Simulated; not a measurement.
## Structure optimisation: mercury, dhcp

Computed with DFT, PBE, plane waves (420 eV) with PAW, scalar-relativistic.

k-point mesh 11×11×3, Fermi-Dirac smearing 0.1 eV, no spin polarisation. Cell and atoms relax.

Starting structure:

```
CELL_PARAMETERS angstrom
3.19548 0.00000 0.00000
-1.59774 2.76737 0.00000
0.00000 0.00000 10.43645
ATOMIC_POSITIONS crystal
Hg 0.00000 0.00000 0.00000
Hg 0.00000 0.00000 0.50000
Hg 0.33333 0.66667 0.25000
Hg 0.66667 0.33333 0.75000
```

Problem. What cell does the relaxation end in?

Solution. P6_3/mmc with a = 3.567 Å, c = 11.301 Å (c/a = 3.168); 31.13 Å³ per atom against 23.07 at the start (34.9 %).

Problem. How much energy does the relaxation gain?

Solution. 88.2 meV per atom.

Run time: the PBE relaxation behind this (4 atoms in its input) needed 80 s (wall time) on one thread of Intel Xeon Platinum 8259CL (Skylake/Cascade Lake). The host was shared, and the program was a development build.
